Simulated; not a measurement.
# Structure relaxation of CaCo3

Computed with an electronic-structure code, DFT PBE, scalar-relativistic, plane waves, PAW. Cutoff 420 eV, Γ-centred k mesh, Gaussian smearing, collinear spin, first started from parallel moments.

CaCo3 was placed on the BiF3 (D0_3) structure type (Fm-3m, No. 225), with Ca in place of Bi, Co in place of F, at a guessed volume.

```
Ca Co
1.0
     0.00000    3.21738    3.21738
     3.21738    0.00000    3.21738
     3.21738    3.21738    0.00000
Ca Co
1 3
Direct
  0.00000 0.00000 0.00000
  0.50000 0.50000 0.50000
  0.25000 0.25000 0.25000
  0.75000 0.75000 0.75000
```

Cell and atoms relax at zero pressure; the relaxation can't lower the symmetry of the start. After a coarse first stage the cell is made exact in the group found at 0.06 Å.

Formation energies are uncorrected and refer to the elements' standard structures at the same level.

(1) What does it relax into?

(2) What are its volume, energy, gap and moment?

## Answers

(1) It keeps Fm-3m (No. 225). The result has the BiF3 (D0_3) structure. Conventional cell: a = 6.138 Å. Ca is coordinated by 8 Co at 2.66 Å and 6 Co at 3.07 Å; Co on Wyckoff site b (1 atom of the primitive cell) is coordinated by 8 Co at 2.66 Å and 6 Ca at 3.07 Å; Co on Wyckoff site c (2 atoms of the primitive cell) is coordinated by 4 Ca at 2.66 Å, 4 Co at 2.66 Å and 6 Co at 3.07 Å.

Space group Fm-3m (No. 225). a = 6.138 Å, b = 6.138 Å, c = 6.138 Å, α = 90.00°, β = 90.00°, γ = 90.00°
```
atom site symmetry x y z
  Ca    4a m-3m  0.0000  0.0000  0.0000
  Co    4b m-3m  0.5000  0.0000  0.0000
  Co    8c      -43m  0.2500  0.7500  0.7500
```

(2) The volume per atom is 14.45 Å³ and the density is 6.23 g/cm³. The energy over the elements is 0.50 eV/atom and the gap on the 14×14×14 mesh is 0 eV (a metal). The net moment per atom is 1.15 μB. The largest site moment is 1.89 μB.

The final run used a 14×14×14 mesh on its 4-atom cell and 0.10 eV smearing. The k mesh leaves about 4 meV/atom of noise in metals. Symmetry constrained the relaxation, so the result can be a saddle point.

Cost: 3 runs of about 2.4 core-minutes in all, on Arm Neoverse V1 (shared hosts).